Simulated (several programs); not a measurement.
**Many methods on one cell: BaCd2As2 (CaAl2Si2 type)**

BaCd2As2, CaAl2Si2 type, relaxed with r2SCAN in the unnamed code, was computed with several methods. The symmetry is P-3m1 (No. 164, trigonal); conventional cell a = 4.549 Å, c = 7.734 Å, 27.72 Å³ an atom. Ba has 6 As at 3.33 Å; Cd has 4 As at 2.75–2.82 Å; As has 4 Cd at 2.75–2.82 Å and 3 Ba at 3.33 Å. Computed, not measured; no magnetism was allowed, and whether the structure is a known phase isn't checked.

```yaml
crystal:
  lattice:
    - [4.54871, 0.00000, 0.00000]
    - [-2.27435, 3.93930, 0.00000]
    - [0.00000, 0.00000, 7.73362]
  atoms:
    - { symbol: Ba, position: [0.00000, 0.00000, 0.00000] }
    - { symbol: Cd, position: [0.33333, 0.66667, 0.62910] }
    - { symbol: Cd, position: [0.66667, 0.33333, 0.37090] }
    - { symbol: As, position: [0.33333, 0.66667, 0.26424] }
    - { symbol: As, position: [0.66667, 0.33333, 0.73576] }
```

Gaps and times are for a single point on this cell; volume and bulk modulus come from each method's own relaxation or energy curve at fixed shape, which is too stiff where a cell has free coordinates or axes. Times are rough, from shared hosts (Arm Neoverse V2; Intel Xeon Platinum 8375C CPU @ 2.90GHz). A dagger marks a closed or tiny gap in a crystal that DFT finds insulating: a failure of the method or a wrong SCF state. A double dagger marks a value from a curve with shape and coordinates held. A star marks a curve whose lowest point is an end point. PM6 (MOPAC), PM7 (MOPAC), GFN2-xTB (tblite) treat a cluster of cells at its zone centre, which samples few k points: where these miss a band edge, the gap comes out too large for that reason alone. Gaps from k meshes are read at a limited set of points (mesh, symmetry points, PBE's band edges), so each method's own least gap may be somewhat smaller. xTB and the PM methods were fitted mostly to molecules, and can miss a solid's gap by electronvolts. Minimal bases can be far off for gaps. Times of the plane-wave ladder aren't listed, since it ran on unlike processors and cards. GLLB-SC's gap includes the derivative discontinuity. d marks a direct gap, i an indirect one (no mark: not told apart), a dash a value that wasn't computed or didn't pass its checks.

```csv
method,kind,gap (eV),own volume (Å³/atom),bulk modulus (GPa),atoms computed,processor time
PBEsol,semilocal,–,26.62,–,5,–
light PBE (260 eV and a coarse mesh),light plane-wave,0.22 d,–,–,5,1.9 s
GFN2-xTB (tblite),tight binding,0.02†,–,–,cluster,–
PM7 (MOPAC),semi-empirical,2.63,–,–,cluster,–
LDA,semilocal,0.06 d,25.69,–,5,–
PBE,semilocal,0.26 d,28.21,47‡,5,–
PBE/SZV (CP2K),small basis,0.00†,30.55*‡,46*‡,5,–
r2SCAN,semilocal,0.71 d,27.72,53‡,5,–
PM6 (MOPAC),semi-empirical,2.84,–,–,cluster,–
PBE/DZVP (CP2K),small basis,0.24 d,28.74‡,46‡,5,–
GLLB-SC (GPAW),model potential,0.69,–,–,5,–
PBE+SOC,semilocal,0.16 d,–,–,5,–
HSE06,hybrid,0.92 d,–,–,5,–
PBE0,hybrid,1.47 d,–,–,5,–
r2SCAN0,hybrid,1.78 d,–,–,5,–
```

Against HSE06 (0.92 eV) and with closed or daggered gaps left aside, the nearest gap at the points sampled is that of r2SCAN (-0.21 eV) and the farthest that of PM6 (MOPAC) (+1.92 eV). HSE06 is only a yardstick of convenience, and nearness to it can be luck.

Volumes against r2SCAN's: PBEsol -4.0 %, LDA -7.3 %, PBE +1.8 %.

Runs without a result: GFN1-xTB (tblite) (single point).

Only the rows marked +SOC include spin-orbit coupling.
